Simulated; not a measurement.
A relaxation computed with an electronic-structure code, from input to last step.

```yaml
crystal:
  lattice:
    - [3.2889002573, 0.0, 0.0]
    - [0.0, 3.2889002573, 0.0]
    - [0.0, 0.0, 5.3935287899]
  atoms:
    - { symbol: Li, position: [0.0, 0.5, 0.6576] }
    - { symbol: Li, position: [0.5, 0.0, 0.3424] }
    - { symbol: H, position: [0.0, 0.0, 0.0] }
    - { symbol: H, position: [0.5, 0.5, 0.0] }
    - { symbol: Pd, position: [0.0, 0.5, 0.1798] }
    - { symbol: Pd, position: [0.5, 0.0, 0.8202] }
basis:
  ecutwfc: 420
kpoints:
  mp_grid: { grid: [6, 6, 4] }
hamiltonian:
  xc: pbe
scf:
  occupations: { method: gaussian, width: 0.1 }
  lower_state_search: "off"
output:
  forces: true
  stress: true
  eigenvalues: true
relax:
  adjacent_minimum: "off"
  f_tol: 0.04
  max_steps: 70
  cell: { stress_tol: 0.4 }
```

```bash
dft run input.yaml --threads 1 --pin off --max-ram 2560MiB --backend cpu --events-out ev --progress --plain --runs-dir out
```

Method: DFT PBE, scalar-relativistic, plane waves, PAW.

Of 5 frames 5 are shown, positions in Å and forces in eV/Å; the SCF threshold varies from step to step. Steps run on the plane waves of an earlier cell, with a Pulay correction in the pressure. The basis is chosen afresh for the last frame, the zero of the energies, and at times for earlier ones too; energy and pressure step there, also at an unchanged geometry.

```xyz
6
Lattice="3.2889 0.0000 0.0000 0.0000 3.2889 0.0000 0.0000 0.0000 5.3935" Properties=species:S:1:pos:R:3:forces:R:3 pbc="T T T" step=1 free_energy_over_end_meV_per_atom=66.21 pressure_GPa=8.34
Li    0.0000    1.6444    3.5468    0.0000    0.0000   -0.2226
Li    1.6444    0.0000    1.8467    0.0000    0.0000    0.2226
H     0.0000    0.0000    0.0000    0.0000    0.0000    0.0000
H     1.6444    1.6444    0.0000    0.0000    0.0000    0.0000
Pd    0.0000    1.6444    0.9698    0.0000    0.0000   -0.8083
Pd    1.6444    0.0000    4.4238    0.0000    0.0000    0.8083
6
Lattice="3.4201 0.0000 0.0000 0.0000 3.4201 0.0000 0.0000 0.0000 5.4936" Properties=species:S:1:pos:R:3:forces:R:3 pbc="T T T" step=2 free_energy_over_end_meV_per_atom=15.34 pressure_GPa=1.30
Li    0.0000    1.7100    3.6152    0.0000    0.0000   -0.1546
Li    1.7100    0.0000    1.8784    0.0000    0.0000    0.1546
H     0.0000    0.0000    0.0000    0.0000    0.0000    0.0000
H     1.7100    1.7100    0.0000    0.0000    0.0000    0.0000
Pd    0.0000    1.7100    0.8839    0.0000    0.0000   -0.4941
Pd    1.7100    0.0000    4.6097    0.0000    0.0000    0.4941
6
Lattice="3.4675 0.0000 0.0000 0.0000 3.4675 0.0000 0.0000 0.0000 5.5274" Properties=species:S:1:pos:R:3:forces:R:3 pbc="T T T" step=3 free_energy_over_end_meV_per_atom=2.39 pressure_GPa=0.52
Li    0.0000    1.7338    3.5810    0.0000    0.0000   -0.0252
Li    1.7338    0.0000    1.9464    0.0000    0.0000    0.0252
H     0.0000    0.0000    0.0000    0.0000    0.0000    0.0000
H     1.7338    1.7338    0.0000    0.0000    0.0000    0.0000
Pd    0.0000    1.7338    0.7980    0.0000    0.0000   -0.1279
Pd    1.7338    0.0000    4.7294    0.0000    0.0000    0.1279
6
Lattice="3.4839 0.0000 0.0000 0.0000 3.4839 0.0000 0.0000 0.0000 5.5725" Properties=species:S:1:pos:R:3:forces:R:3 pbc="T T T" step=4 free_energy_over_end_meV_per_atom=1.31 pressure_GPa=0.11
Li    0.0000    1.7419    3.5992    0.0000    0.0000   -0.0085
Li    1.7419    0.0000    1.9733    0.0000    0.0000    0.0085
H     0.0000    0.0000    0.0000    0.0000    0.0000    0.0000
H     1.7419    1.7419    0.0000    0.0000    0.0000    0.0000
Pd    0.0000    1.7419    0.7686    0.0000    0.0000    0.0080
Pd    1.7419    0.0000    4.8039    0.0000    0.0000   -0.0080
6
Lattice="3.4839 0.0000 0.0000 0.0000 3.4839 0.0000 0.0000 0.0000 5.5725" Properties=species:S:1:pos:R:3:forces:R:3 pbc="T T T" step=5 free_energy_over_end_meV_per_atom=0.00 pressure_GPa=0.22
Li    0.0000    1.7419    3.5992    0.0000    0.0000   -0.0086
Li    1.7419    0.0000    1.9733    0.0000    0.0000    0.0086
H     0.0000    0.0000    0.0000    0.0000    0.0000    0.0000
H     1.7419    1.7419    0.0000    0.0000    0.0000    0.0000
Pd    0.0000    1.7419    0.7686    0.0000    0.0000    0.0052
Pd    1.7419    0.0000    4.8039    0.0000    0.0000   -0.0052
```

The start puts this composition into another compound's structure type, which needn't suit it. At the end the space group is P4/nmm (tolerance 0.05 Å).

It took 15 s on 1 thread of Arm Neoverse V1, on a shared host, peak memory 0.35 GiB.

The k mesh is coarse.